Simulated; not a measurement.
Zn3CdS4: relaxed-ion elastic tensor

These are results of DFT PBE, scalar-relativistic, plane waves, PAW, not measurements. Plane waves to 420 eV; Γ-centred k mesh 12×12×2; fixed occupations. No spin polarisation.

Relaxed structure:
```
CELL_PARAMETERS angstrom
3.91983 0.00000 0.00000
-1.95992 3.39468 0.00000
0.00000 0.00000 12.96054
ATOMIC_POSITIONS crystal
Zn 0.33333 0.66667 0.50267
Zn 0.66667 0.33333 0.26199
Zn 0.66667 0.33333 0.74281
Cd 0.33333 0.66667 0.00641
S 0.33333 0.66667 0.20319
S 0.33333 0.66667 0.68476
S 0.66667 0.33333 0.44407
S 0.66667 0.33333 0.92409
```

The cell was found from a structure generator's guess, not taken from experiment.

Q: Give the relaxed-ion elastic constants (GPa, Voigt order xx yy zz yz xz xy, on the Cartesian axes of the cell above).

A:
```
 98.9  46.6  38.9   0.0   0.0   0.0
 46.6  98.9  38.9   0.0   0.0   0.0
 38.9  38.9 125.9   0.0   0.0   0.0
  0.0   0.0   0.0  22.7   0.0   0.0
  0.0   0.0   0.0   0.0  22.7   0.0
  0.0   0.0   0.0   0.0   0.0  26.2
```

Q: Is the crystal stable against homogeneous strain?

A: Yes: the least eigenvalue of the tensor is 22.7 GPa.

Q: And the moduli of a polycrystal (Hill averages)?

A: B = 63 GPa, G = 27 GPa, E = 71 GPa, ν = 0.31.

Time and hardware: the PBE elastic-constant run behind this (8 atoms in its input) needed 16 min of wall time on 4 threads of AMD EPYC 7R43 (Zen 3), with a peak memory of 1.3 GiB. The command was `dft run input.yaml --threads 4 --pin off --max-ram 8192MiB --backend cpu --events-out ev --progress --plain --runs-dir out`. The host was shared, so the time is rough. The program was a development build.
